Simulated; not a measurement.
## rocksalt-structured LaSb

The computed numbers are results of r²SCAN, scalar-relativistic (no spin polarisation) in a plane-wave PAW code at 500 eV, 10×10×10 k-mesh, Gaussian smearing of 0.05 eV. The datasets are the program's generated set soft_2.

```
CELL_PARAMETERS angstrom
0.00000 3.28044 3.28044
3.28044 0.00000 3.28044
3.28044 3.28044 0.00000
ATOMIC_POSITIONS crystal
La 0.50000 0.50000 0.50000
Sb 0.00000 0.00000 0.00000
```

The start was a prototype's sites filled with these elements; the Crystallography Open Database holds the compound in this structure.

The cell has space group Fm-3m (read at 0.01 Å). In it the stress is 0.07, 0.07, 0.07, 0.00, 0.00, 0.00 GPa and the largest force component 0.000 eV/Å. Each change below starts from this cell, without further relaxation. Stress is in GPa, positive in compression, in the order xx, yy, zz, yz, xz, xy; energies are counted from the cell above and are free energies with the smearing's entropy, which match forces and stress in a metal.

What happens when atom 2 (Sb) is moved by 0.20 Å along x?

The energy changes by 71.1 meV per cell, and the force on it along the shift is -0.772 eV/Å (−F/u = 3.86 eV/Å²). Stress: 2.15, -0.15, -0.15, 0.00, 0.00, 0.00.
```
atom  Fx (eV/Å)     Fy     Fz
 La1      0.771  0.000  0.000
 Sb2     -0.772  0.000  0.000
```
In a harmonic crystal the energy would rise by −½F·u = ½ × 3.86 × 0.20² eV = 77.2 meV, close to the run's value; the rest is anharmonic or numerical.

What stress follows from an engineering strain of 3 % in yz, atoms carried along?

0.05, 0.07, 0.07, -0.67, 0.00, 0.00 GPa; the energy changes by 4.4 meV per cell.
The change of the stress over the strain gives a clamped-atom stiffness of about 22 GPa for this component.
In a harmonic crystal the energy would rise by V(½Cε² − σ₀ε), with σ₀ the stress of the unstrained cell, = 4.4 meV, which matches.

All atoms and the cell are disturbed at random:
```xyz
2
Lattice="-0.0304 3.3306 3.3398 3.3071 0.0135 3.2959 3.3107 3.2903 0.0099" Properties=species:S:1:pos:R:3 pbc="T T T"
La    3.2610    3.3363    3.3218
Sb    0.0326   -0.0190    0.0010
```
Give the energy change, the stress and the forces.

20.6 meV per cell; stress -1.63, -1.16, -1.51, -0.37, 0.23, 0.22 GPa.
```tsv
atom	Fx (eV/Å)	Fy	Fz
La1	0.180	-0.117	0.000
Sb2	-0.180	0.117	0.000
```

Scalar-relativistic only: spin–orbit splittings of the heavy atoms' levels are missing.

Run times: 4 timed runs behind this (r2SCAN single point; inputs of 2 atoms) took 10 to 49 s of wall time each, on 2 threads of Intel Xeon Platinum 8488C (Sapphire Rapids). Launch command: `dft run input.yaml --threads 2 --pin off --max-ram 3072MiB --backend cpu --events-out ev --progress --plain --runs-dir out`. The hosts were shared with other jobs. The program was a development build.
